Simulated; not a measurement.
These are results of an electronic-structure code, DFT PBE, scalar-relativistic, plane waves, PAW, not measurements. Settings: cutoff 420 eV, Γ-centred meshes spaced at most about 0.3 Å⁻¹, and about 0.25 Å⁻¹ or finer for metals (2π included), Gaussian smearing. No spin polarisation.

All energies are static (0 K, no zero-point motion).

Two forms of Ga2B were relaxed alike.

1.

```
Ga B
1.0
    -3.59816    3.59816    1.71074
     3.59816   -3.59816    1.71074
     3.59816    3.59816   -1.71074
Ga B
4 2
Direct
  0.37500 0.62500 0.75000
  0.37500 0.12500 0.75000
  0.37500 0.62500 0.25000
  0.87500 0.62500 0.25000
  0.00000 0.00000 0.00000
  0.75000 0.25000 0.50000
```

2.

```
Ga B
1.0
     3.42285    0.00000    0.00000
    -1.71143    2.96428    0.00000
     0.00000    0.00000    4.31550
Ga B
2 1
Direct
  0.33333 0.66667 0.24333
  0.66667 0.33333 0.75667
  0.00000 0.00000 0.00000
```

Question: Which would you expect to be lower, and how large is the difference?

Answer: Cell 2 is lower, by 99 meV/atom. Cell 1 has space group I4_1/amd (No. 141), 14.8 Å³/atom and no gap on its mesh; cell 2 has the anti-cadmium iodide type, space group P-3m1 (No. 164), 14.6 Å³/atom and no gap. Counting B atoms around Ga (those within 1.25 times the shortest such distance or 1.15 times the sum of covalent radii), cell 1 has Ga 2 and cell 2 has Ga 3. Even the lower one lies +0.45 eV/atom against the reference forms of the elements (uncorrected), so neither is stable at this level. Both come from invented guesses.

Cells relaxed within their symmetry can be saddle points.
